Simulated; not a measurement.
input.yaml

```yaml
crystal:
  lattice:
    - [3.6153760533, 0.0, 0.0]
    - [-1.8076880267, 3.1310075064, 0.0]
    - [0.0, 0.0, 11.6034704482]
  atoms:
    - { symbol: Tl, position: [1.0, 1.0, 0.0] }
    - { symbol: Tl, position: [1.0, 1.0, 0.5] }
    - { symbol: Tl, position: [0.3333333333, 0.6666666667, 0.25] }
    - { symbol: Tl, position: [0.6666666667, 0.3333333333, 0.75] }
hamiltonian:
  xc: revpbe
  pseudopotentials:
    kind: paw
    paw:
      Tl: "pseudopotentials/Tl.paw"
basis:
  ecutwfc: 420
  fft_grid_basis: typed
kpoints:
  mp_grid: { grid: [13, 13, 4], shift: [0, 0, 0] }
magnetization:
  spin_polarized: false
scf:
  occupations: { method: fermi_dirac, width: 0.1 }
```

Output

```
Engine: dft, x86_64-unknown-linux-gnu
Pseudopotentials: kind: paw
Pseudopotential: Tl, paw, valence charge 13, recommended cutoff 420 eV (normal) 
Functional definition: revPBE
  parameter kappa = 1.245
  parameter beta = 0.06672455060314922
  exchange = pbe_x(kappa = kappa, mu = beta*pi^2/3)
  correlation = pbe_c(beta = beta)
Crystal: 4 atoms, lattice volume = 131.349 Å³
Basis set: ecut = 420 eV, 2535 PW (Γ)
Bands: 30, of which v1, the nominal top of the filled ones, is band 26 counted from 1 (25 counted from 0)
Symmetry: 24 space group operations
Space group: P63/mmc (ITA 194), of the structure as read, at distance tolerance 5.1e-5 Å
k-points: 63 of 676
Non-local potential: Tl, projectors of the file, l = 0: 2, l = 1: 2, l = 2: 2, l = 3: 1
PAW form: soft (Blöchl's): semilocal exchange-correlation on the pseudo side does not see the compensation charge
PAW frozen core: Tl, regenerated for the run's functional, and the local potential with it (the file was generated under x = pbe(κ = 0.804, μ = 0.2195149727645171), c = pbe(β = 0.06672455060314922))
PAW one-centre angular grid: Tl, 590 points (default); XC on 64 Gauss nodes
Initial density: superposition of atomic densities (neutral atoms: chi_scale 0, normalization atom), corrected by the library's trained network
Initial wavefunctions: pseudopotential atomic-orbital guess
Functional: x = revpbe(κ = 1.245, μ = 0.2195149727645171), c = pbe(β = 0.06672455060314922)
SCF iter   1: F=—  HF=-45819.197026 eV  |F-HF|=—  |Δ(HF+E_count)|=         —  Δρ=1.51e-3  dr2=3.71e-3  ethr=1.77e-3  ⟨swp⟩=6.7  Hψ=16525  notcnv=0  defer=6
automatic band count: the SCF goes on with 34 bands, as 30 were too few: the levels above may hold too much charge
SCF iter   2: F=—  HF=-45819.191924 eV  |F-HF|=—  |Δ(HF+E_count)|=   5.10e-3  Δρ=6.82e-4  dr2=1.10e-3  ethr=7.14e-6  ⟨swp⟩=2.7  Hψ=4211  notcnv=0  defer=12
SCF iter   3: F=—  HF=-45819.191776 eV  |F-HF|=—  |Δ(HF+E_count)|=   1.48e-4  Δρ=2.11e-4  dr2=1.91e-4  ethr=2.11e-6  ⟨swp⟩=2.7  Hψ=3730  notcnv=0  defer=12
SCF iter   4: F=—  HF=-45819.191777 eV  |F-HF|=—  |Δ(HF+E_count)|=   8.88e-7  Δρ=4.60e-5  dr2=4.91e-6  ethr=3.68e-7  ⟨swp⟩=2.0  Hψ=2344  notcnv=0  defer=12
SCF iter   5: F=—  HF=-45819.191772 eV  |F-HF|=—  |Δ(HF+E_count)|=   5.30e-6  Δρ=1.32e-5  dr2=2.13e-7  ethr=9.45e-9  ⟨swp⟩=2.0  Hψ=2521  notcnv=0  defer=12
SCF iter   6: F=-45819.191772 eV  HF=-45819.191772 eV  |F-HF|=1.68e-8  |Δ(HF+E_count)|=   2.98e-7  Δρ=3.59e-6  dr2=2.19e-8  ethr=1.92e-10  ⟨swp⟩=2.2  Hψ=4056  notcnv=0
SCF 1 converged in 6 iterations: F = -45819.191772 eV  dr2 = 2.19e-8
SCF converged after 6 iterations
Free energy (F): -45819.191772 eV
Harris-Foulkes:  -45819.191772 eV  (|F-HF|=1.68e-8)
Internal energy: -45819.101964 eV  (E = F + TS)
E sigma→0 (E₀):  -45819.146868 eV
Entropy (-TS):   -0.089808 eV (-22.452 meV/atom)
Fermi energy:    8.701169 eV
--- Per-component energies (eV) ---
  E_band       = -53.499170
  E_kinetic    = 1331.714060
  E_local      = -3819.113047  (includes V_loc(G=0)·N_el)
  E_nonlocal   = 1267.612043
  E_hartree    = 1410.548848
  E_xc         = -922.649801
  E_vxc        = -565.450241  (∫ρ·V_xc dr)
  E_paw        = -40697.896828  (= ΣΔE_a)
  E_vpaw       = -1089.359218  (= ΣTr[D̂ρ^β])
  E_aug_tail   = 0.000135  (compensation charges beyond the density's cutoff)
  E_ewald      = -4389.596894
  E_core_change = 0.279522  (= ΣΔE_core)
  E_smearing   = -0.089808  (= −TS)
  E_closure    = -0.000000  (closes the sum)
  Σ components = -45819.191772   (vs F -45819.191772, Δ=0.00e0)
```

Cost: the run behind this (4 atoms in its input) needed 5.6 s of wall time on 2 threads (processor not recorded). The program was a development build.
